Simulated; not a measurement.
All numbers below come from DFT PBE, scalar-relativistic, plane waves, PAW. Several structures of Sn₂PbS₃ were relaxed, and the powder pattern of one of them was computed from 10° to 70° in 2θ (λ = 1.5406 Å; lines under 1 % are left out).

Cu Kα1 powder pattern (kinematic, no thermal factors).
2θ (°) (relative intensity): 14.52 (9), 19.85 (7), 21.30 (5), 21.32 (5), 21.45 (6), 21.54 (6), 25.38 (62), 25.49 (62), 25.81 (58), 25.98 (57), 29.27 (100), 29.92 (100), 29.97 (100), 30.89 (3), 31.04 (2), 31.33 (3), 31.84 (1), 32.27 (2), 32.43 (2), 32.86 (2), 33.07 (2), 33.35 (1), 33.38 (1), 33.43 (1), 35.49 (2), 35.71 (1), 35.76 (2), 36.62 (2), 40.34 (1), 40.72 (1), 40.91 (1), 41.41 (1), 41.64 (1), 42.22 (35), 42.27 (36), 42.31 (35), 42.39 (35), 42.56 (35), 43.39 (2), 43.42 (2), 43.45 (36), 44.54 (4), 47.40 (1), 47.69 (1), 49.54 (11), 49.72 (11), 49.75 (11), 50.03 (11), 50.17 (12), 50.19 (11), 50.21 (11), 50.38 (11), 50.91 (10), 50.93 (10), 51.04 (10), 51.17 (10), 52.13 (18), 52.36 (18), 53.07 (18), 53.43 (18), 54.41 (2), 54.54 (2), 54.64 (2), 54.84 (2), 60.71 (10), 62.16 (11), 62.29 (11), 62.93 (1), 63.23 (1), 63.73 (1), 64.22 (1), 67.17 (5), 67.35 (5), 67.40 (5), 67.40 (5), 67.55 (5), 67.70 (5), 67.78 (4), 67.86 (4), 68.19 (4), 68.39 (4), 68.92 (6), 69.08 (6), 69.20 (6), 69.30 (4), 69.43 (7), 69.53 (4), 69.68 (7), 69.77 (7)

Task: Which structure gives it?
A.

Space group I4/mmm (No. 139). a = 4.177 Å, b = 4.177 Å, c = 17.720 Å, α = 90.00°, β = 90.00°, γ = 90.00°
| atom | site | symmetry | x | y | z |
| --- | --- | --- | --- | --- | --- |
| Sn | 4e | 4mm | 0.5000 | 0.5000 | 0.1679 |
| Pb | 2a | 4/mmm | 0.0000 | 0.0000 | 0.0000 |
| S | 4e | 4mm | 0.5000 | 0.5000 | 0.3299 |
| S | 2b | 4/mmm | 0.5000 | 0.5000 | 0.0000 |

B.

Space group P1 (No. 1). a = 5.971 Å, b = 6.097 Å, c = 9.351 Å, α = 89.54°, β = 72.89°, γ = 89.91°
| atom | site | symmetry | x | y | z |
| --- | --- | --- | --- | --- | --- |
| Sn | 1a | 1 | 0.6390 | 0.0171 | 0.6779 |
| Sn | 1a | 1 | 0.1395 | 0.4842 | 0.6760 |
| Sn | 1a | 1 | 0.3122 | 0.0222 | 0.3467 |
| Sn | 1a | 1 | 0.8127 | 0.4769 | 0.3450 |
| Pb | 1a | 1 | 0.9899 | 0.0105 | 0.0071 |
| Pb | 1a | 1 | 0.4906 | 0.4896 | 0.0056 |
| S | 1a | 1 | 0.8673 | 0.0473 | 0.3285 |
| S | 1a | 1 | 0.3677 | 0.4517 | 0.3261 |
| S | 1a | 1 | 0.5042 | 0.0151 | 0.9863 |
| S | 1a | 1 | 0.0047 | 0.4843 | 0.9835 |
| S | 1a | 1 | 0.1861 | 0.0496 | 0.6598 |
| S | 1a | 1 | 0.6862 | 0.4516 | 0.6574 |

C.

Space group Cmcm (No. 63). a = 4.145 Å, b = 11.952 Å, c = 12.516 Å, α = 90.00°, β = 90.00°, γ = 90.00°
| atom | site | symmetry | x | y | z |
| --- | --- | --- | --- | --- | --- |
| Sn | 8f | m.. | 0.5000 | 0.1307 | 0.0836 |
| Pb | 4c | m2m | 0.5000 | 0.1264 | 0.7500 |
| S | 4c | m2m | 0.5000 | 0.3548 | 0.7500 |
| S | 8f | m.. | 0.5000 | 0.3472 | 0.0791 |

Result: B. Its strongest line, at 2θ = 29.27°, has d = λ/(2 sin θ) = 3.049 Å and is the (0 2 0) reflection of the conventional P1 cell with a = 5.971 Å, b = 6.097 Å, c = 9.351 Å, α = 89.5°, β = 72.9°, γ = 89.9°. The others have their strongest lines at 26.1° (A); 31.3° (C).

The cells needn't be stable.
